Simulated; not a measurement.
Molecular dynamics of CaB6-type YB₆

Level of theory: DFT, PBE, scalar-relativistic, no spin polarisation; plane waves to 420 eV with PAW datasets, Γ-centred 4×4×4 mesh, 0.05 eV Gaussian smearing; PAW files: the program's generated set soft_2.

The compound is reported in the structure type of the start.

A 1×1×1 supercell of the crystal, at a volume where it isn’t at zero pressure (7 atoms) starts from its ideal positions with Maxwell–Boltzmann velocities for 1200 K; NVE (no thermostat), time step 2.0 fs.

```yaml
crystal:
  lattice:
    - [4.098095932, 0.0, 0.0]
    - [0.0, 4.098095932, 0.0]
    - [0.0, 0.0, 4.098095932]
  atoms:
    - { symbol: "Y", position: [0.0, 0.0, 0.0] }
    - { symbol: B, position: [0.1990036273, 0.5, 0.5] }
    - { symbol: B, position: [0.8009963727, 0.5, 0.5] }
    - { symbol: B, position: [0.5, 0.5, 0.1990036273] }
    - { symbol: B, position: [0.5, 0.5, 0.8009963727] }
    - { symbol: B, position: [0.5, 0.1990036273, 0.5] }
    - { symbol: B, position: [0.5, 0.8009963727, 0.5] }
basis:
  ecutwfc: 420
  ecutrho_ratio: 4
kpoints:
  mp_grid: { grid: [4, 4, 4] }
hamiltonian:
  xc: pbe
scf:
  occupations: { method: gaussian, width: 0.05 }
output:
  forces: true
  stress: true
  eigenvalues: true
md:
  timestep: 2.0
  n_steps: 20
  ensemble: nve
  temperature: 1200
  initial_velocities: maxwell_boltzmann
  seed: 458999
```

Launched as:
```sh
dft run input.yaml --threads 8 --pin off --max-ram 12288MiB --backend cpu --events-out ev --progress --plain --runs-dir out
```

Task: How do temperature, potential energy and pressure develop over the first steps?

Result: Kinetic energy flows into the lattice: the temperature goes from 1200 K to a minimum of 205 K at 12 fs and stands at 515 K after 40 fs, with the potential energy 77 meV/atom over the start. All atoms start at the bottom of their wells, so equipartition hands about half of the kinetic energy to the potential: the mean over the second half of the steps is 729 K against 600 K for an even split. The run is far too short for thermal averages. The temperature counts 3N − 3 degrees of freedom, and the pressure holds the kinetic part.

```tsv
t (fs)	T (K)	E_pot − E_pot(0) (meV/atom)	P (GPa)	rms shift (Å)	drift of the conserved energy (meV/atom)
0.0	1200	0.0	1.97	0.000	0.00
2.0	1127	8.3	1.99	0.031	0.17
4.0	930	30.5	2.10	0.059	0.52
6.0	667	60.2	2.27	0.084	1.13
8.0	421	87.9	2.33	0.104	1.65
10.0	261	105.8	2.18	0.118	1.77
12.0	205	111.8	1.86	0.127	1.53
14.0	223	109.5	1.49	0.130	1.27
16.0	283	102.9	1.20	0.128	1.24
18.0	376	92.6	1.08	0.123	1.32
20.0	508	77.9	1.14	0.114	1.22
22.0	664	60.3	1.40	0.104	0.87
24.0	799	44.9	1.91	0.093	0.57
26.0	874	36.5	2.57	0.085	0.33
28.0	869	37.2	3.21	0.081	0.57
30.0	820	43.2	3.64	0.083	1.01
32.0	781	47.5	3.66	0.088	1.16
34.0	772	48.2	3.25	0.096	0.81
36.0	751	50.2	2.61	0.106	0.43
38.0	665	59.7	1.99	0.116	0.43
40.0	515	76.8	1.57	0.127	0.92
```

Positions (Å) and forces (eV/Å) at t = 30.0 fs:

```xyz
7
Lattice="4.098 0.000 0.000 0.000 4.098 0.000 0.000 0.000 4.098" Properties=species:S:1:pos:R:3:forces:R:3 pbc="T T T"
Y    -0.042   -0.023   -0.004    0.172    0.113    0.098
B     0.864    2.079    2.107   -0.468   -0.230   -1.320
B     3.313    2.060    2.035    1.336    0.131    0.139
B     2.145    2.063    0.803   -0.879    0.319   -0.479
B     2.074    2.149    3.221    0.612   -1.634    3.374
B     2.121    0.849    2.061   -0.470   -0.538   -0.189
B     2.120    3.288    2.101   -0.304    1.840   -1.623
```

Run time: 15 s on 8 threads of Arm Neoverse V2, with other jobs on the host, peak memory 0.43 GiB.

The cell is a metal with an odd number of electrons, and spin polarisation wasn't tried. The k-mesh is coarse, so small energy differences aren't converged.
